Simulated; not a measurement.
Input

```yaml
crystal:
  lattice:
    - [0.0, 2.0199630948, 2.0199630948]
    - [2.0199630948, 0.0, 2.0199630948]
    - [2.0199630948, 2.0199630948, 0.0]
  atoms:
    - { symbol: Al, position: [0.0, 0.0, 0.0] }
hamiltonian:
  xc: pbe
  pseudopotentials:
    kind: paw
    paw:
      Al: "pseudopotentials/Al.paw"
basis:
  ecutwfc: 420
  fft_grid_basis: typed
kpoints:
  mp_grid: { grid: [13, 13, 13], shift: [0, 0, 0] }
magnetization:
  spin_polarized: false
scf:
  occupations: { method: fermi_dirac, width: 0.03 }
  lower_state_search: "off"
output:
  stress: true
  write_density: true
  write_potential: true
  elf: true
  volumetric_format: npy
```

Terminal output

```
Engine: dft, x86_64-unknown-linux-gnu
Pseudopotentials: kind: paw
Pseudopotential: Al, paw, valence charge 3, recommended cutoff 420 eV (normal) 
Functional definition: PBE
  parameter kappa = 0.804
  parameter beta = 0.06672455060314922
  exchange = pbe_x(kappa = kappa, mu = beta*pi^2/3)
  correlation = pbe_c(beta = beta)
Crystal: 1 atoms, lattice volume = 16.484 Å³
Basis set: ecut = 420 eV, 331 PW (Γ)
Bands: 6, of which v1, the nominal top of the filled ones, is band 2 counted from 1 (1 counted from 0)
Symmetry: 48 space group operations
Space group: Fm-3m (ITA 225), of the structure as read, at distance tolerance 2.5e-5 Å
k-points: 84 of 2197
Non-local potential: Al, projectors of the file, l = 0: 2, l = 1: 2, l = 2: 1
PAW form: soft (Blöchl's): semilocal exchange-correlation on the pseudo side does not see the compensation charge
PAW one-centre angular grid: Al, 110 points (default); XC on 64 Gauss nodes
Initial density: superposition of atomic densities (neutral atoms: chi_scale 0, normalization atom), corrected by the library's trained network
Initial wavefunctions: pseudopotential atomic-orbital guess
Functional: x = pbe(κ = 0.804, μ = 0.2195149727645171), c = pbe(β = 0.06672455060314922)
SCF iter   1: F=—  HF=-537.499378 eV  |F-HF|=—  |Δ(HF+E_count)|=         —  Δρ=5.10e-4  dr2=1.67e-5  ethr=1.77e-3  ⟨swp⟩=4.8  Hψ=4459  notcnv=0
SCF iter   2: F=—  HF=-537.499405 eV  |F-HF|=—  |Δ(HF+E_count)|=   2.64e-5  Δρ=2.52e-4  dr2=3.58e-6  ethr=5.57e-7  ⟨swp⟩=2.0  Hψ=1287  notcnv=0  defer=3
iter 3 did not close the SCF: its close was put off for the readings that it lacked (scf_convergence_deferred on its scf_iter line)
SCF iter   3: F=-537.499416 eV  HF=-537.499416 eV  |F-HF|=7.10e-9  |Δ(HF+E_count)|=   1.13e-5  Δρ=1.37e-5  dr2=2.34e-8  ethr=1.19e-7  ⟨swp⟩=1.8  Hψ=570  notcnv=0  defer=3
iter 4 did not close the SCF: its close was put off for the readings that it lacked (scf_convergence_deferred on its scf_iter line)
SCF iter   4: F=-537.499416 eV  HF=-537.499416 eV  |F-HF|=2.84e-10  |Δ(HF+E_count)|=   7.61e-9  Δρ=2.79e-6  dr2=1.30e-9  ethr=7.79e-10  ⟨swp⟩=1.0  Hψ=465  notcnv=0  defer=3
iter 5 did not close the SCF: its close was put off for the readings that it lacked (scf_convergence_deferred on its scf_iter line)
SCF iter   5: F=-537.499416 eV  HF=-537.499416 eV  |F-HF|=2.16e-12  |Δ(HF+E_count)|=  2.48e-10  Δρ=1.82e-7  dr2=6.33e-12  ethr=4.33e-11  ⟨swp⟩=1.0  Hψ=465  notcnv=0  defer=3
SCF iter   6: F=-537.499416 eV  HF=-537.499416 eV  |F-HF|=0.00e0  |Δ(HF+E_count)|=  1.25e-12  Δρ=4.84e-8  dr2=4.49e-13  ethr=1.00e-12  ⟨swp⟩=4.0  Hψ=1931  notcnv=0
SCF 1 converged in 6 iterations: F = -537.499416 eV  dr2 = 4.49e-13
SCF converged after 6 iterations
Free energy (F): -537.499416 eV
Harris-Foulkes:  -537.499416 eV  (|F-HF|=0.00e0)
Internal energy: -537.497956 eV  (E = F + TS)
E sigma→0 (E₀):  -537.498686 eV
Entropy (-TS):   -0.001460 eV (-1.460 meV/atom)
Fermi energy:    7.874859 eV
--- Per-component energies (eV) ---
  E_band       = 10.596181
  E_kinetic    = 22.789849
  E_local      = 9.914326  (includes V_loc(G=0)·N_el)
  E_nonlocal   = 10.305221
  E_hartree    = 0.105391
  E_xc         = -39.736490
  E_vxc        = -28.964046  (∫ρ·V_xc dr)
  E_paw        = -467.337346  (= ΣΔE_a)
  E_vpaw       = -3.659950  (= ΣTr[D̂ρ^β])
  E_aug_tail   = -0.000002  (compensation charges beyond the density's cutoff)
  E_ewald      = -73.538905
  E_smearing   = -0.001460  (= −TS)
  E_closure    = -0.000000  (closes the sum)
  Σ components = -537.499416   (vs F -537.499416, Δ=0.00e0)
--- Stress (GPa, compression-positive) ---
       -0.001943       0.000000      -0.000000
        0.000000      -0.001943       0.000000
       -0.000000       0.000000      -0.001943
  P = ⅓ Tr σ = -0.0019 GPa (-0.019 kbar)
--- Band table (eV; the first three rows and the last of 84) ---
  k-point 0: bands = ["-3.1791", "20.4820", "20.4820", "20.4820", "22.0833", "22.0833"]
  k-point 1: bands = ["-3.0183", "18.1803", "20.0055", "20.0055", "22.7157", "22.8039"]
  k-point 2: bands = ["-2.5369", "15.0920", "19.3591", "19.3591", "22.5796", "23.9146"]
  k-point 83: bands = ["6.0549", "7.4896", "8.6332", "9.4645", "22.8337", "23.7150"]
```

Command:

```sh
dft run input.yaml --threads 1 --pin off --max-ram 3584MiB --backend cpu --events-out ev --progress --plain --runs-dir out
```

On 1 thread of Intel(R) Xeon(R) Platinum 8259CL CPU @ 2.50GHz (Skylake/Cascade Lake) (shared host) this took about 1.3 s of wall time and 1.3 s of CPU time.
